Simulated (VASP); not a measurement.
# CNH₂Cl: constrained RPA: how the levels kept from screening move one pair's Coulomb integrals

CNH₂Cl, molecule in box, 5 atoms in the cell. PBE, constrained RPA for the effective Coulomb interaction; PAW potentials N_GW, C_GW, Cl_GW, H_GW (PBE set).

Room added around the molecule (Å): 8; Target states: HOMO and LUMO; Empty bands asked for: 315; Cutoff of the response function (eV): 80.

## Input

INCAR.step1:
```
ALGO = Normal
EDIFF = 1E-7
ENCUT = 420
GGA = PE
ISMEAR = -1
LASPH = True
LCHARG = False
LWAVE = True
NELM = 150
PREC = Accurate
SIGMA = 0.02
```

INCAR.step2, as INCAR.step1 but for:
```
- NELM = 150
+ LOPTICS = True
+ NBANDS = 324
+ NELM = 40
+ NELMIN = 12
```

INCAR.step3:
```
ALGO = CRPA
ENCUT = 420
ENCUTGW = 80
GGA = PE
ISMEAR = -1
LASPH = True
LCHARG = False
LOCALIZED_BASIS = BLOCH
LWAVE = False
NBANDS = 324
NTARGET_STATES = 9 10
PREC = Accurate
PRECFOCK = Fast
SIGMA = 0.02
```

INCAR.step4, as INCAR.step3 but for:
```
+ NCRPA_BANDS = 9 10
```

INCAR.step5 to INCAR.step6 change the same tag again: NCRPA_BANDS = 8 9 10 11, 7 8 9 10 11 12.

KPOINTS:
```
k-points
0
Gamma
  1 1 1
```

POSCAR:
```
H2CNCl
1.0
   10.9100000000      0.0000000000      0.0000000000
    0.0000000000      9.8000000000      0.0000000000
    0.0000000000      0.0000000000      9.7900000000
N C Cl H
1 1 1 2
Direct
    0.4256599400      0.4173928600      0.4614811000
    0.5169248300      0.4841887800      0.4991521900
    0.6335334500      0.4080153100      0.5913278900
    0.3664665500      0.4780867300      0.4086721100
    0.5362099000      0.5919846900      0.4815628200
```

Commands (each step's output is kept before the next begins):
```
cat potpaw_PBE.64/N_GW/POTCAR potpaw_PBE.64/C_GW/POTCAR potpaw_PBE.64/Cl_GW/POTCAR potpaw_PBE.64/H_GW/POTCAR > POTCAR
cp INCAR.step1 INCAR
mpirun -np 4 vasp_std > vasp.out
cp INCAR.step2 INCAR
mpirun -np 4 vasp_std > vasp.out
cp INCAR.step3 INCAR
mpirun -np 4 vasp_std > vasp.out
rm WFULL*.tmp
cp INCAR.step4 INCAR
mpirun -np 4 vasp_std > vasp.out
rm WFULL*.tmp
cp INCAR.step5 INCAR
mpirun -np 4 vasp_std > vasp.out
rm WFULL*.tmp
cp INCAR.step6 INCAR
mpirun -np 4 vasp_std > vasp.out
```

## Result

- Smallest screened Coulomb mean in the table (eV): 8.29
- Largest (eV): 8.57

The same integrals with different levels kept from screening:

| Transitions left out of the screening | Number of target states | Screened Coulomb mean (eV) | Screened exchange between states (eV) | Bare exchange between states (eV) |
|---|---|---|---|---|
| nothing | 2 | 8.29 | 0.35 | 0.48 |
| HOMO and LUMO (bands 9 to 10) | 2 | 8.29 | 0.40 | 0.48 |
| HOMO-1 to LUMO+1 (bands 8 to 11) | 2 | 8.52 | 0.40 | 0.48 |
| HOMO-2 to LUMO+2 (bands 7 to 12) | 2 | 8.57 | 0.40 | 0.48 |

Target levels:

| Band | Energy (eV) | Occupation |
|---|---|---|
| 9 | -6.73 | 1.00 |
| 10 | -1.63 | 0.00 |

VASP 6.6.1 took 103 s on 4 cores (Intel Xeon 6975P-C (Granite Rapids)), a shared host.
